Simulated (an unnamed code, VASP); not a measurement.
# Two plane-wave programs on NiSb

```
CELL_PARAMETERS angstrom
0.00000 2.98845 2.98845
2.98845 0.00000 2.98845
2.98845 2.98845 0.00000
ATOMIC_POSITIONS crystal
Ni 0.75000 0.75000 0.75000
Sb 0.00000 0.00000 0.00000
```

The cell was built by a generator and needn't be a form met in nature.

Alike in both runs: task relaxation of cell and atoms; functional PBEsol; dispersion D4; k mesh 5 × 5 × 5; occupations fermi-dirac, width 0.0834 eV; no spin polarisation.

|  | VASP | unnamed code |
| --- | --- | --- |
| version | VASP 6.6.1 | unnamed code |
| potentials or method | VASP PAW PBE potentials, release 64 (Ni, Sb) | PAW plane waves |
| plane-wave cutoff (eV) | 600 | 420 |
| valence electrons in the cell | 15 | 33 |

VASP gave:

```
gap on the k mesh at the Fermi level, each at its own relaxed structure (eV) : none
relaxed volume (Å³/atom)                                                     : 21.90
relaxed cell length with the largest relative difference (Å)                 : 3.956
energy change over the relaxation (meV/atom)                                 : -205
```

Question: Estimate the unnamed code's values.

Answer: gap on the k mesh at the Fermi level, each at its own relaxed structure (eV): none; relaxed volume (Å³/atom): 21.91; relaxed cell length with the largest relative difference (Å): 3.957; energy change over the relaxation (meV/atom): -205.

A gap of «none» marks a metal or a gap that the smearing closes. The two sets of potentials don't hold the same shells in valence. The unnamed code warned: «end_state_compared».

Caveats: the k mesh is coarse (spacing up to 0.36 Å⁻¹), so the values aren't converged; the volume moved by over 15 %; the PAW data sets were made with another functional, which shifts forces and pressure a little (VASP); pairwise dispersion overbinds metals, which lowers pressure and volume. Spin-orbit coupling is left out, which matters for the levels of Sb. Spin polarisation is off, so any magnetic state and its effect on volume and gap are missing.

Time and hardware:

|  | VASP | unnamed code |
| --- | --- | --- |
| wall time | not given | 40 s |
| run on | 1 core | 1 thread |
| processor | Intel Xeon Platinum 8259CL (Skylake/Cascade Lake) | Intel Xeon Platinum 8559C (Emerald Rapids) |
| launch command | `mpirun -np 1 vasp_std > vasp.out` | `dft run input.yaml --threads 1 --pin off --max-ram 2560MiB --backend cpu --events-out ev --progress --plain --runs-dir out` |

Each run was timed once on a host shared with other jobs, which can slow it. The unnamed code's time covers its whole relaxation, of 7 steps. The unnamed code was a development build. These times show the scale of the cost.
